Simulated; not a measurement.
The elements of this relaxed trial crystal are hidden behind letters.

```
lattice vectors (Å)
  -2.9267    2.9267    2.9267
   2.9267   -2.9267    2.9267
   2.9267    2.9267   -2.9267
fractional positions
X 0.0000 0.5000 0.5000
X 0.5000 0.0000 0.5000
X 0.5000 0.5000 0.0000
Z 0.0000 0.0000 0.0000
```

Computed with an electronic-structure code, DFT PBE, scalar-relativistic, plane waves, PAW. Plane waves to 420 eV, a 12×12×12 mesh through Γ for the 4-atom cell and 0.10 eV Gaussian smearing; no spin polarisation.

* Space group: Im-3m (No. 229)
* Conventional cell: a = 5.853 Å
* Volume per atom: 25.07 Å³
* Density: 7.17 g/cm³
* Energy over the elements: −0.23 eV/atom
* Gap on the 12×12×12 mesh of the 4-atom cell: 0 eV (a metal)

Energies are uncorrected and count from the elements' standard states at the same level.

Q: X is a lanthanide and Z is a p-block element of period 2. Which elements are they?

A: X = La, Z = O, so the formula is La3O. Density times volume gives a mean mass of 7.17 × 25.07/1.6605 = 108.3 u per atom, and this set has 108.2 u. La is surrounded by 2 O at 2.93 Å, 4 La at 2.93 Å, 4 O at 4.14 Å and 8 La at 4.14 Å; O is surrounded by 6 La at 2.93 Å. Other sets within the hints have nearly the same mass, so mass alone doesn't settle it; this one was computed.

An odd number of electrons in the primitive cell allows no gap without spin; a larger cell or a magnetic state could open one. The cell is a metal run without spin; a magnetic state may lie lower. Symmetry constrained the relaxation, so the result can be a saddle point. Another cell of La3O relaxed alike, in P6_3/mcm, lies 1.05 eV/atom lower, so this cell isn't the stable form at this level.

Wall-clock times, where recorded: PBE single point (4 atoms), 1.3 s; PBE cell relaxation (2 runs, 4 to 8 atoms), 37 s to 2.2 min each. They ran on one thread of Intel Xeon 6975P-C (Granite Rapids). Launch command: `dft run input.yaml --threads 1 --pin off --max-ram 2560MiB --backend cpu --events-out ev --progress --plain --runs-dir out`. The times give a sense of scale, and aren't a controlled comparison. The hosts were shared, and the program was a development build.
